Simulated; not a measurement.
These are results of an electronic-structure code, DFT PBE, scalar-relativistic, plane waves, PAW, not measurements. Settings: cutoff 420 eV, Γ-centred meshes spaced at most about 0.3 Å⁻¹, and about 0.25 Å⁻¹ or finer for metals (2π included), Gaussian smearing. Spin is collinear in cells that carry moments; the others ran without spin or lost their moments.

Each guess is relaxed in cell and atoms at zero pressure, on a coarse mesh first where it starts far from rest and then on a converged one. The steps can't lower the symmetry of the start, but it can rise. Energies are static (0 K, no zero-point motion).

Two unrelaxed guesses for TaH₂Br₃:

Guess 1.

```
Ta H Br
1.0
     5.98576    0.00000    0.00000
    -2.99288    5.18382    0.00000
     0.00000    0.00000    4.42097
Ta H Br
1 2 3
Direct
  0.00000 0.00000 0.19263
  0.66667 0.33333 0.49615
  0.33333 0.66667 0.49615
  0.00000 0.50000 0.99502
  0.50000 0.00000 0.99502
  0.50000 0.50000 0.99502
```

Guess 2.

```
Ta H Br
1.0
     4.83127    0.00000    0.00000
    -2.41564    4.18400    0.00000
     0.00000    0.00000    7.62953
Ta H Br
1 2 3
Direct
  0.00000 0.00000 0.00000
  0.66667 0.33333 0.75259
  0.33333 0.66667 0.24741
  0.66667 0.33333 0.35094
  0.33333 0.66667 0.64906
  0.00000 0.00000 0.50000
```

Question: Where do they end, and which end is lower?

Answer: Guess 2 ends lower, by 0.90 eV/atom. Guess 1: P6mm at 22.9 Å³/atom → P6/mmm at 20.4 Å³/atom; Guess 2: P-3m1 at 25.7 Å³/atom → P-3m1 at 17.2 Å³/atom. Counting Br or H atoms around Ta (for each partner element, those within 1.25 times its shortest distance or 1.15 times the sum of covalent radii, where it is the nearest in units of that sum or under 1.3), the end of guess 1 has Ta 6 and the end of guess 2 has Ta 12. End of guess 1. Conventional cell: a = 6.411 Å, c = 3.431 Å. Ta is surrounded by 6 Br at 3.21 Å, 2 Ta at 3.43 Å and 6 H at 3.70 Å; around H lie 3 Br at 1.85 Å, 2 H at 3.43 Å, 3 H at 3.70 Å and 3 Ta at 3.70 Å; Br is surrounded by 2 H at 1.85 Å, 2 Ta at 3.21 Å and 4 Br at 3.21 Å. End of guess 2. Conventional cell: a = 3.366 Å, c = 10.513 Å. Around Ta lie 6 H at 1.98 Å and 6 Br at 2.86 Å; H has 3 Ta at 1.98 Å, 3 H at 2.10 Å and 4 Br at 2.50–2.59 Å; Br on a site of symmetry 3m is surrounded by 4 H at 2.50–2.59 Å, 3 Ta at 2.86 Å, 6 Br at 3.37 Å and 3 Br at 3.70 Å; 1 more site not described.

Ends held by symmetry can be saddle points. Neither end is the lowest form computed: that has space group P3m1 (No. 156) and lies 93 meV/atom below the better end. Weakly bound directions are ill-defined at this level, which has no dispersion term (P-3m1), and this can change margins and order among such cells. Spin–orbit coupling, which can matter for Ta, is left out. With hydrogen, zero-point motion can shift such differences by 10 meV/atom or more. The magnetic state reached may not be the lowest. Some structure types and database cells were kept out of the candidates from the start, so a known form may be missing.
